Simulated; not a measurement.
input.yaml

```yaml
crystal:
  lattice:
    - [3.0477225706, 0.0, 0.0]
    - [-1.5238612853, 2.6394051699, 0.0]
    - [0.0, 0.0, 9.9291199439]
  atoms:
    - { symbol: Li, position: [1.0, 1.0, 0.0] }
    - { symbol: Li, position: [1.0, 1.0, 0.5] }
    - { symbol: Li, position: [0.3333333333, 0.6666666667, 0.25] }
    - { symbol: Li, position: [0.6666666667, 0.3333333333, 0.75] }
hamiltonian:
  xc: blyp
  pseudopotentials:
    kind: paw
    paw:
      Li: "pseudopotentials/Li.paw"
basis:
  ecutwfc: 420
  fft_grid_basis: typed
kpoints:
  mp_grid: { grid: [16, 16, 5], shift: [0, 0, 0] }
magnetization:
  spin_polarized: false
scf:
  occupations: { method: fermi_dirac, width: 0.1 }
```

Output

```
Engine: dft, x86_64-unknown-linux-gnu
Pseudopotentials: kind: paw
Pseudopotential: Li, paw, valence charge 3, recommended cutoff 420 eV (normal) 
Functional definition: BLYP
  parameter beta = 0.0042
  parameter a = 0.04918
  parameter b = 0.132
  parameter c = 0.2533
  parameter d = 0.349
  exchange = b88_x(beta = beta)
  correlation = lyp_c(a = a, b = b, c = c, d = d)
Crystal: 4 atoms, lattice volume = 79.872 Å³
Basis set: ecut = 420 eV, 1557 PW (Γ), exchange–correlation on 48×48×144 points (8 copies of the dense FFT grid, shifted against one another)
Bands: 10, of which v1, the nominal top of the filled ones, is band 6 counted from 1 (5 counted from 0)
Symmetry: 24 space group operations
Space group: P63/mmc (ITA 194), of the structure as read, at distance tolerance 4.3e-5 Å
k-points: 90 of 1280
Non-local potential: Li, projectors of the file, l = 0: 3, l = 1: 2, l = 2: 1
PAW form: soft (Blöchl's): semilocal exchange-correlation on the pseudo side does not see the compensation charge
PAW one-centre angular grid: Li, 110 points (default); XC on 96 Gauss nodes
Initial density: superposition of atomic densities (neutral atoms: chi_scale 0, normalization atom), corrected by the library's trained network
Initial wavefunctions: pseudopotential atomic-orbital guess
Functional: x = b88, c = lyp
SCF iter   1: F=—  HF=-819.791566 eV  |F-HF|=—  |Δ(HF+E_count)|=         —  Δρ=7.00e-4  dr2=4.66e-4  ethr=1.77e-3  ⟨swp⟩=4.2  Hψ=5058  notcnv=0
SCF iter   2: F=—  HF=-819.791470 eV  |F-HF|=—  |Δ(HF+E_count)|=   9.58e-5  Δρ=4.54e-4  dr2=2.06e-4  ethr=3.88e-6  ⟨swp⟩=2.1  Hψ=2181  notcnv=0
SCF iter   3: F=—  HF=-819.791705 eV  |F-HF|=—  |Δ(HF+E_count)|=   2.35e-4  Δρ=7.25e-5  dr2=6.52e-6  ethr=1.72e-6  ⟨swp⟩=2.0  Hψ=1460  notcnv=0
SCF iter   4: F=—  HF=-819.791715 eV  |F-HF|=—  |Δ(HF+E_count)|=   1.05e-5  Δρ=2.97e-5  dr2=3.42e-6  ethr=5.43e-8  ⟨swp⟩=2.2  Hψ=1258  notcnv=0
iter 5 did not close the SCF: its close was put off for the readings that it lacked (scf_convergence_deferred on its scf_iter line)
SCF iter   5: F=-819.791715 eV  HF=-819.791715 eV  |F-HF|=6.36e-8  |Δ(HF+E_count)|=   6.22e-7  Δρ=4.22e-6  dr2=1.35e-8  ethr=2.85e-8  ⟨swp⟩=1.8  Hψ=1025  notcnv=0
SCF iter   6: F=-819.791715 eV  HF=-819.791715 eV  |F-HF|=5.94e-10  |Δ(HF+E_count)|=   7.99e-8  Δρ=5.54e-7  dr2=2.00e-10  ethr=1.13e-10  ⟨swp⟩=1.0  Hψ=2662  notcnv=0
SCF 1 converged in 6 iterations: F = -819.791715 eV  dr2 = 2.00e-10
SCF converged after 6 iterations
Free energy (F): -819.791715 eV
Harris-Foulkes:  -819.791715 eV  (|F-HF|=5.94e-10)
Internal energy: -819.730297 eV  (E = F + TS)
E sigma→0 (E₀):  -819.761006 eV
Entropy (-TS):   -0.061418 eV (-15.355 meV/atom)
Fermi energy:    1.477349 eV
--- Per-component energies (eV) ---
  E_band       = -365.120339
  E_kinetic    = 85.238564
  E_local      = -527.412292  (includes V_loc(G=0)·N_el)
  E_nonlocal   = -132.952016
  E_hartree    = 156.726127
  E_xc         = -38.798726
  E_vxc        = -50.321741  (∫ρ·V_xc dr)
  E_paw        = -86.594559  (= ΣΔE_a)
  E_vpaw       = -53.125108  (= ΣTr[D̂ρ^β])
  E_aug_tail   = 0.000046  (compensation charges beyond the density's cutoff)
  E_ewald      = -275.937441
  E_smearing   = -0.061418  (= −TS)
  E_closure    = -0.000000  (closes the sum)
  Σ components = -819.791715   (vs F -819.791715, Δ=0.00e0)
```

Time and hardware: the run behind this (4 atoms in its input) took 2.7 s of wall time on 2 threads of Intel Xeon Platinum 8375C (Ice Lake). The host was shared with other jobs. The program was a development build.
